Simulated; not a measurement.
Computed with an electronic-structure code, DFT PBE, scalar-relativistic, plane waves, PAW. All cells share a 420 eV cutoff and Γ-centred k meshes spaced at most about 0.3 Å⁻¹ (about 0.25 or finer for metals, 2π included). No spin polarisation.

All energies are static (0 K, no zero-point motion).

Two forms of Nb₂PdS₅ were relaxed alike.

A.

```
Nb Pd S
1.0
     2.38037   -5.92602    0.00000
     2.38037    5.92602    0.00000
     0.00000    0.00000   12.42577
Nb Pd S
4 2 10
Direct
  0.11278 0.88722 0.93151
  0.11278 0.88722 0.56849
  0.88722 0.11278 0.43151
  0.88722 0.11278 0.06849
  0.77553 0.22447 0.75000
  0.22447 0.77553 0.25000
  0.92709 0.07291 0.88238
  0.92709 0.07291 0.61762
  0.65965 0.34035 0.92325
  0.65965 0.34035 0.57675
  0.07291 0.92709 0.38238
  0.07291 0.92709 0.11762
  0.34035 0.65965 0.42325
  0.34035 0.65965 0.07675
  0.22727 0.77273 0.75000
  0.77273 0.22727 0.25000
```

B.

```
Nb Pd S
1.0
     6.27945   -1.65189    0.00000
     6.27945    1.65189    0.00000
    -4.76860    0.00000   15.01633
Nb Pd S
4 2 10
Direct
  0.43051 0.43051 0.81817
  0.56949 0.56949 0.18183
  0.85516 0.85516 0.62428
  0.14484 0.14484 0.37572
  0.00000 0.00000 0.50000
  0.00000 0.00000 0.00000
  0.35328 0.35328 0.49642
  0.64672 0.64672 0.50358
  0.16908 0.16908 0.11657
  0.83092 0.83092 0.88343
  0.92074 0.92074 0.11729
  0.07926 0.07926 0.88270
  0.74327 0.74327 0.30830
  0.25673 0.25673 0.69170
  0.50574 0.50574 0.69048
  0.49427 0.49427 0.30952
```

**Question.** Which is lower in energy, and by how much?

**Answer.** B is lower, by 281 meV/atom. A has space group Cmcm (No. 63), 21.9 Å³/atom and no gap on its mesh; B has space group C2/m (No. 12), 19.5 Å³/atom and no gap. Counting S atoms around Nb and Pd (those within 1.25 times the shortest such distance or 1.15 times the sum of covalent radii, 1.27 where that leaves under three; a slash parts the counts of unlike sites), A has Nb 5, Pd 6 and B has Nb 6/7, Pd 4. The denser one is the lower, and pressure would at first widen the difference. In A, around Nb lie 4 S at 2.28–2.45 Å and 1 S at 2.63 Å; around Pd lie 6 S at 2.44–2.55 Å; S on a site of symmetry m is surrounded by 2 Nb at 2.28–2.36 Å and 1 Pd at 2.44 Å; 2 more sites not described. In B, around Nb on its first site lie 6 S at 2.47–2.48 Å and 2 Pd at 3.19 Å; around Pd on its first site lie 4 S at 2.46 Å and 2 Nb at 3.05 Å; around S on its first site lie 2 Pd at 2.46 Å and 3 Nb at 2.60–2.73 Å; 6 more sites not described. Origin: A, invented; B, reached from a Materials Project cell, among other starts.

Cells relaxed within their symmetry can be saddle points.
